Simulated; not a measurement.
# GaSb3 polymorphs, one row open

Level of theory: DFT PBE, scalar-relativistic, plane waves, PAW. All cells share a 420 eV cutoff and Γ-centred k meshes spaced at most about 0.3 Å⁻¹ (about 0.25 or finer for metals, 2π included). No spin polarisation.

These are static total energies at zero pressure. Rows are sorted by volume; energies count from the lowest form computed. Coordination counts Sb atoms around Ga (those within 1.25 times the shortest such distance or 1.15 times the sum of covalent radii, 1.27 where that leaves under three; the shortest distance is added where it exceeds 1.18 times the sum of covalent radii). The table shows 7 of 15 forms computed.

```tsv
row	form	source	atoms	coordination	V (Å³/atom)	gap on mesh (eV)	ΔE (meV/atom)
1	Cu3Au (L1_2) type, Pm-3m	invented	4	Ga 12 from 3.3 Å	26.3	0	217
2	Pmmm	invented	4	Ga 4 from 3.1 Å	27.1	0	?
3	P6_3/mmc	invented	8	Ga 3	28.4	0	164
4	Im-3	invented	16	Ga 6	30.8	0	137
5	P-6m2	invented	4	Ga 5	30.9	0	354
6	P3m1	invented	8	Ga 4	31.0	0	0
7	P3m1	invented	4	Ga 4	31.3	0	25
```

The cell of row 2:

Space group Pmmm (No. 47). a = 3.032 Å, b = 3.195 Å, c = 11.210 Å, α = 90.00°, β = 90.00°, γ = 90.00°
```json
{"atom": "Ga", "site": "1a", "symmetry": "mmm", "x": "0.0000", "y": "0.0000", "z": "0.0000"}
{"atom": "Sb", "site": "2r", "symmetry": "mm2", "x": "0.0000", "y": "0.5000", "z": "0.2359"}
{"atom": "Sb", "site": "1c", "symmetry": "mmm", "x": "0.0000", "y": "0.0000", "z": "0.5000"}
```

Task: Estimate the missing energy, and say where the row ranks.

Result: 169 meV/atom, which puts it level, within the accuracy, with row 3 and below row 1. Counting Sb atoms around Ga, row 2 has Ga 4 from 3.1 Å and the lowest form (row 6) has Ga 4. Row 2 and the lowest form (row 6) both hold Sb–Sb nets.

An observed structure of this formula, if there is one, may be missing.

The k mesh leaves some 4 meV/atom of noise in the energy of each metallic cell. These runs have no spin–orbit coupling, which can matter for Sb. Cells relaxed within their symmetry can be saddle points. Some structure types and database cells were kept out of the candidates from the start, so a known form may be missing.

Equal coordination numbers hide different bonding here. In row 2 the four Sb neighbours lie in one plane with Ga, at 3.1 Å, well beyond a normal Ga–Sb single bond, while Ga has other Ga atoms slightly closer, at 3.032 Å along a. That geometry doesn't suit the directed sp³ bonds that Ga forms in tetrahedral GaSb, and delocalised bonding within the nets probably makes up only part of the loss. The two lowest forms shown also have fourfold Ga, but in roomier cells, which suggests shorter, more nearly tetrahedral bonds.

Neither coordination number nor density alone orders the energies: row 2 lies far above the other fourfold forms, and row 5, with almost the same volume as row 6, is the highest of all. The absence of a gap in every row shown fits incompletely localised Sb–Sb bonding, though it doesn't clearly separate the low forms from the high ones. The ranking says nothing about stability against separation into GaSb and elemental Sb, the phases expected at this composition.
